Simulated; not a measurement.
Computed with an electronic-structure code, DFT PBE, scalar-relativistic, plane waves, PAW, and for the lanthanide a 4f-in-core norm-conserving potential. Cutoff 690 eV, Γ-centred meshes of about 0.25 Å⁻¹ or finer for metals and 0.3 Å⁻¹ for insulators (2π included), Gaussian smearing. No spin polarisation. Cell and atoms relax within the symmetry of the start, first on a coarse mesh.

One candidate of a structure search for Ho2Te3 was a random cell (Amm2), with a guessed size:

```
CELL_PARAMETERS angstrom
5.84085 0.00000 0.00000
0.00000 4.53711 3.53971
0.00000 -4.53711 3.53971
ATOMIC_POSITIONS crystal
Ho 0.50000 0.60634 0.19391
Ho 0.50000 0.19391 0.60634
Te 0.00000 0.33626 0.33626
Te 0.00000 0.89985 0.31530
Te 0.00000 0.31530 0.89985
```

Question: Where does the relaxation end?

Answer: It goes from Amm2 at 37.5 Å³/atom to P-62m at 37.3 Å³/atom. Conventional cell: a = 7.405 Å, c = 3.923 Å. Ho has 6 Te at 3.08 Å; Te is surrounded by 4 Ho at 3.08 Å.

Space group P-62m (No. 189). a = 7.405 Å, b = 7.405 Å, c = 3.923 Å, α = 90.00°, β = 90.00°, γ = 120.00°
```csv
atom,site,symmetry,x,y,z
Ho,2d,-6..,0.3333,0.6667,0.5000
Te,3f,m2m,0.0000,0.3610,0.0000
```

Question: How far does this end lie above the lowest Ho2Te3 cell of the search, and what is that cell?

Answer: It lies 93 meV/atom above the lowest cell, which is no proven ground state. Space group P-4m2 (No. 115), tetragonal, a = 4.218 Å, c = 8.740 Å. Around Ho lie 7 Te at 3.10–3.24 Å; Te on a site of symmetry 2mm has 5 Ho at 3.13–3.24 Å; Te on a site of symmetry -4m2 has 4 Ho at 3.10 Å. Counting Te atoms around Ho (those within 1.25 times the shortest such distance or 1.15 times the sum of covalent radii, 1.27 where that leaves under three), the guess's end has Ho 6 and the lowest cell has Ho 7. The lowest cell has 31.1 Å³/atom and no gap on its mesh, against a gap of 0.75 eV for the guess's end.

Spin–orbit coupling, which can matter for Te, is left out. Kohn–Sham gaps at this level usually fall short of measured ones. The missing spin–orbit coupling can work the other way here. The zero gap of P-4m2 may come from the functional, which often closes small gaps, or the cell may be a true semimetal. The guess's end is held by its symmetry and can be a saddle point. Some structure types and database cells were kept out of the candidates from the start, so a known form may be missing.

The lanthanide is trivalent by construction, without f bands, f moments or other valences.

Cost: 3 of the runs behind this (PBE cell relaxation; inputs of 5 atoms) took 2.5 to 3.1 min of wall time each, on one thread of Intel Xeon Platinum 8375C (Ice Lake). Launch command: `dft run input.yaml --threads 1 --pin off --max-ram 2816MiB --backend cpu --events-out ev --progress --plain --runs-dir out`. The hosts were shared, and the program was a development build.
